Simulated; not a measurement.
**Two states of TlFe₂Se₂**

```
Fe Se Tl
1.0
     0.00000    3.93315    0.00000
     3.93315    0.00000    0.00000
     1.96657    1.96657   -6.82146
Fe Se Tl
2 2 1
Direct
  0.75000 0.25000 0.50000
  0.25000 0.75000 0.50000
  0.36000 0.36000 0.28000
  0.64000 0.64000 0.72000
  0.00000 0.00000 0.00000
```

The numbers come from plane-wave PAW DFT: PBE, with U_eff = 1.53 eV on Fe d, V = 0.44 eV between Fe d and Se p within 2.969 Å (all-electron-ortho-atomic projectors), 420 eV, 6×6×6 Γ-centred k points, fermi-dirac occupations (width 0.1 eV). Nothing was relaxed.

State A: Fe1 up, Fe2 down (collinear spin). State B: Fe1 up, Fe2 up (collinear spin).

Task: Compare the two self-consistent states.

Result: State B is lower by 11.0 meV an atom at zero smearing; in free energy at this smearing B lies -11.6 meV an atom from A.

```json
{"state": "A", "free energy (meV/atom)": "11.6", "largest moment in a small sphere (μB)": "2.94", "net moment (μB/cell)": "0.79", "gap on mesh (eV)": "metal", "pressure (GPa)": "2.4", "largest force (eV/Å)": "0.17"}
{"state": "B", "free energy (meV/atom)": "0.0", "largest moment in a small sphere (μB)": "3.11", "net moment (μB/cell)": "6.83", "gap on mesh (eV)": "metal", "pressure (GPa)": "3.5", "largest force (eV/Å)": "0.50"}
```

Origin: a known structure type with other elements, at an estimated volume, so it need not be a known compound.

Cost: of two timed runs behind this (inputs of 5 atoms), the shorter took 5.6 min of wall time and the longer 5.9 min, on one thread (processor not recorded). The program was a development build.
